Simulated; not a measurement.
# MgZn3Te4: relaxed-ion elastic tensor

These are results of DFT PBE, scalar-relativistic, plane waves, PAW, not measurements. Cutoff 420 eV, 6×6×6 k-points (Γ-centred), fixed occupations. No spin polarisation.

Equilibrium structure at this level:
```yaml
crystal:
  lattice:
    - [6.26457, 0.00000, 0.00000]
    - [0.00000, 6.26457, 0.00000]
    - [0.00000, 0.00000, 6.26457]
  atoms:
    - { symbol: Mg, position: [0.00000, 0.00000, 0.00000] }
    - { symbol: Zn, position: [0.00000, 0.50000, 0.50000] }
    - { symbol: Zn, position: [0.50000, 0.00000, 0.50000] }
    - { symbol: Zn, position: [0.50000, 0.50000, 0.00000] }
    - { symbol: Te, position: [0.25674, 0.25674, 0.74326] }
    - { symbol: Te, position: [0.25674, 0.74326, 0.25674] }
    - { symbol: Te, position: [0.74326, 0.25674, 0.25674] }
    - { symbol: Te, position: [0.74326, 0.74326, 0.74326] }
```

The cell was found from a structure generator's guess, not taken from experiment. Spin–orbit coupling is left out, which matters for heavy elements.

(1) Give the relaxed-ion elastic constants (GPa, Voigt order xx yy zz yz xz xy, on the Cartesian axes of the cell above).

(2) Is the crystal stable against homogeneous strain?

(3) And the moduli of a polycrystal (Hill averages)?

Results:

(1)
C11 = 57.0, C12 = 32.1, C13 = 32.1, C22 = 57.0, C23 = 32.1, C33 = 57.0, C44 = 24.9, C55 = 24.9, C66 = 24.9 GPa; the others vanish.

(2) Yes: the least eigenvalue of the tensor is 24.8 GPa.

(3) B = 40 GPa, G = 19 GPa, E = 49 GPa, ν = 0.30.

Time and hardware: the PBE elastic-constant run behind this (8 atoms in its input) took 19 min (wall time) on one thread of Intel Xeon 6975P-C (Granite Rapids), with a peak memory of 1.6 GiB. Command: `dft run input.yaml --threads 1 --pin off --max-ram 2560MiB --backend cpu --events-out ev --progress --plain --runs-dir out`. The host was shared with other jobs. The program was a development build.
